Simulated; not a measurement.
**Zone-centre phonons of InAs: input and output**

Method: DFT HSE06, scalar-relativistic, plane waves, PAW.

Launched with:
```bash
dft run input.yaml --threads 4 --pin off --max-ram 12288MiB --backend cpu --events-out ev --progress --plain --runs-dir out
```

Input (bare energies are in eV):
```yaml
crystal:
  lattice:
    - [0.0, 2.8398, 2.8398]
    - [2.8398, 0.0, 2.8398]
    - [2.8398, 2.8398, 0.0]
  atoms:
    - { symbol: In, position: [0.0, 0.0, 0.0] }
    - { symbol: As, position: [0.5, 0.5, 0.5] }
basis:
  ecutwfc: 420
kpoints:
  mp_grid: { grid: [10, 10, 10] }
hamiltonian:
  xc: hse06
scf:
  occupations: { method: fermi_dirac, width: 0.15 }
output:
  eigenvalues: true
phonons:
  method: fd
  eigenvectors: true
  amplitude: 0.01
  supercell: [1, 1, 1]
```

The end of the output:
```
--- Phonons: 2 displaced members + reference (amplitude 0.01 Å, Σ member SCF iterations 27) ---
  symmetry images taken by strict's conditions (phonons.symmetry_images: auto; settled by no image being taken that strict refuses)
  ASR residual: 2.416e-4 → 0.000e0 eV/Å²; symmetrization residual: 1.257e-4 eV/Å²
  largest component of a force at the reference: 4.2e-29 eV/Å
  ASR residual per site (eV/Å²): 4.17e-5 2.42e-4
  Γ frequencies (cm⁻¹): 0.00 0.00 0.00 112.14 112.14 112.14
  density of states and harmonic sums: on the 19×19×19 q-mesh, interpolated from the force constants of a 1×1×1 supercell (no non-analytic term)
  largest difference from the sums on the solved wave vectors: F 6.87e-1 eV, S 9.46e-4 and C_V 2.58e-4 eV/K
  zero-point energy: 0.028596 eV/cell skipped modes (ω ≤ 0): 3   left out of the sums: 7.29e-5 of the cell's modes: C_V's classical limit lies that fraction below 3 k_B per atom; for a crystal, a wire or a layer, F and S can be off by ...
```

It took 2 min on 4 threads of Arm Neoverse V2, on a shared host, peak memory 6.4 GiB.

The cell is the ideal cubic rocksalt prototype; this isn't the usual structure of the compound. In a metal, frequencies and elastic constants depend on the k mesh and the smearing, soft modes and shear constants most.